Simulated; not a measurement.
Input file of a DFT run on ThCo5 with the program:

```yaml
crystal:
  lattice:
    - [4.9463979764, -1.0e-10, 0.0]
    - [-2.4731989881, 4.2837063049, 0.0]
    - [0.0, 0.0, 4.0122303573]
  atoms:
    - { symbol: Th, position: [0.0, 0.0, 0.0] }
    - { symbol: Co, position: [0.3333333333, 0.6666666667, 0.0], spin: 1.45 }
    - { symbol: Co, position: [0.6666666667, 0.3333333333, 0.0], spin: 1.45 }
    - { symbol: Co, position: [0.5, 0.0, 0.5], spin: 1.6 }
    - { symbol: Co, position: [0.5, 0.5, 0.5], spin: 1.6 }
    - { symbol: Co, position: [0.0, 0.5, 0.5], spin: 1.6 }
basis:
  ecutwfc: 420
  ecutrho_ratio: 4
kpoints:
  mp_grid: { grid: [8, 8, 8] }
  band_path:
    path:
      - [[0.0, 0.0, 0.0], [0.5, 0.0, 0.0], [0.33333333, 0.33333333, 0.0], [0.0, 0.0, 0.0], [0.0, 0.0, 0.5], [0.5, 0.0, 0.5], [0.33333333, 0.33333333, 0.5], [0.0, 0.0, 0.5]]
      - [[0.5, 0.0, 0.5], [0.5, 0.0, 0.0]]
      - [[0.33333333, 0.33333333, 0.5], [0.33333333, 0.33333333, 0.0]]
    npoints: 14
hamiltonian:
  xc: pbe
scf:
  occupations: { method: gaussian, width: 0.05 }
  lower_state_search: "off"
  n_extra_bands: 36
output:
  forces: true
  stress: true
  eigenvalues: true
  populations: true
  hubbard: { sites: [{ species: Th, l: f }] }
  dos: { projected: true, de: 0.02, nscf_kmesh: { grid: [12, 12, 12] } }
  bader: true
  write_density: true
  write_potential: true
  elf: true
  volumetric_format: npy
magnetization:
  spin_polarized: true
checkpoint:
  read: start.run
```

Launched as:
```sh
dft run input.yaml --threads 4 --pin off --max-ram 8192MiB --backend cpu --events-out ev --progress --plain --runs-dir out
```

The folder start.run holds the converged state of an earlier run on the same cell; the run starts from that state's density and uses only the symmetry operations that the state has.

The start was a prototype's sites filled with these elements; the Crystallography Open Database holds the compound in this structure.

Problem. What will the run give?

Solution. Pressure 0.0 GPa, gap on the mesh zero (metallic), site spin moments Th -0.19; Co 1.32, 1.46 μB (PBE, scalar-relativistic).

Problem. About how long does the run take on 4 threads of Arm Neoverse V2, on a shared host, and how much memory does it need?

Solution. About 57 s, with a peak of 1.2 GiB.

The output:

```
scf.n_extra_bands = 36 over 49 filled bands (N_el = 97.0): the run solves 85 bands
Pseudopotentials: kind: paw
Pseudopotential: Th, paw, valence charge 12, recommended cutoff 420 eV (normal), Th.paw
Pseudopotential: Co, paw, valence charge 17, recommended cutoff 420 eV (normal), Co.paw
Crystal: 6 atoms, lattice volume = 85.015 Å³
Basis set: ecut = 420 eV, 1675 PW (Γ), exchange–correlation on 72×72×54 points (8 copies of the dense FFT grid, shifted against one another)
Bands: 85, of which v1, the nominal top of the filled ones, is band 49 counted from 1 (48 counted from 0)
Symmetry: 24 space group operations
Space group: P6/mmm (ITA 191), of the structure as read, at distance tolerance 4.4e-5 Å
Magnetic group: BNS 191.233 (UNI 1463), of the structure as read, at distance tolerance 4.4e-5 Å
k-points: 50 of 512
Initial density: read from a saved state, or passed on in memory by an earlier SCF of this step, an earlier step, the calling program or the single point that the run made first
Starting moments: Σ|m| = 7.7 μB on 5 of 6 sites; this step starts from the density that it was given
Initial wavefunctions: pseudopotential atomic-orbital guess
Functional: x = pbe(κ = 0.804, μ = 0.21951), c = pbe(β = 0.06672)
iter 1 solved again at ethr=1.95e-8 eV; its pass at ethr=3.10e-3 eV (dr2=1.89e-5 eV) is discarded
```

```
SCF iter   1: F=—  HF=-38865.258070 eV  |F-HF|=—  |Δ(HF+E_count)|=         —  Δρ=1.58e-6 (↑6.61e-7 ↓1.58e-6)  dr2=2.79e-9  dr2_m=3.24e-10  M=6.254 μB ∫|m|=7.803 μB
SCF iter   2: F=-38865.258069 eV  HF=-38865.258069 eV  |F-HF|=2.03e-8  |Δ(HF+E_count)|=   7.98e-7  Δρ=4.44e-6 (↑1.21e-6 ↓4.44e-6)  dr2=2.23e-8  dr2_m=2.33e-9  M=6.254 μB ∫|m|=7.803 μB
```

```
SCF 1 converged in 2 iterations: F = -38865.258069 eV  dr2 = 2.23e-8
NSCF: frozen V_eff on 129 k-points
NSCF: frozen V_eff on 133 k-points
SCF converged after 2 iterations
Magnetization: 6.2543 μB (51.6271 up, 45.3729 down)
Absolute magnetization: 7.8040 μB (∫|ρ↑−ρ↓|, with the PAW one-centre terms)
Per-site moments (μB) at R_I (Å): [(-0.19442, 1.17802), (1.31817, 1.01574), (1.31817, 1.01574), (1.45754, 1.01574), (1.45754, 1.01574), (1.45754, 1.01574)]
Free energy (F): -38865.258069 eV
E sigma→0 (E₀):  -38865.252985 eV
Entropy (-TS):   -0.010167 eV (-1.695 meV/atom)
Fermi energy:    17.733802 eV
--- Forces (eV/Å), atoms counted from 1 ---
  atom   1  Th     0.00000000     0.00000000     0.00000000
  atom   2  Co     0.00000000     0.00000000     0.00000000
  atom   3  Co     0.00000000     0.00000000     0.00000000
  atom   4  Co     0.00000000     0.00000000     0.00000000
  atom   5  Co     0.00000000     0.00000000     0.00000000
  atom   6  Co     0.00000000     0.00000000     0.00000000
--- Stress (GPa, compression-positive) ---
       -0.020498       0.000000       0.000000
        0.000000      -0.020498       0.000000
        0.000000       0.000000       0.040588
  P = ⅓ Tr σ = -0.0001 GPa (-0.001 kbar)
--- Löwdin populations: 6 sites ---
  site symbol       q [e]    m [muB]
     0     Th     12.6423    -0.5799
     1     Co     16.6735     1.3258
     2     Co     16.6735     1.3258
     3     Co     16.6976     1.4626
     4     Co     16.6976     1.4626
     5     Co     16.6976     1.4626
--- Bader charges: 6 sites ---
  site symbol  charge [e]  shift [e]    m [muB]
     0     Th      1.5195     0.0005    -0.3787
     1     Co     -0.3158     0.0001     1.2499
     2     Co     -0.3158     0.0001     1.2499
     3     Co     -0.2960     0.0001     1.3777
     4     Co     -0.2960     0.0001     1.3777
     5     Co     -0.2960     0.0001     1.3777
  estimated error of the sums over rays = 8.3e-4 e
--- Occupation matrices: 1 shell (Löwdin-built; ε = 2.00e-2, provisional) ---
  Th0 f_5F up     Tr n = 0.2840  λ = 0.032 0.034 0.034 0.042 0.042 0.045 0.055
  Th0 f_5F dn     Tr n = 0.4064  λ = 0.047 0.047 0.053 0.059 0.059 0.069 0.073
```

Total energies depend on the potentials used, so only differences within one code and one set of settings carry meaning.

For elements this heavy, spin–orbit coupling would shift levels and gaps; it isn't included here. The run wasn't fully tested for a lower electronic state. Site moments are of spin, integrated over atomic spheres.
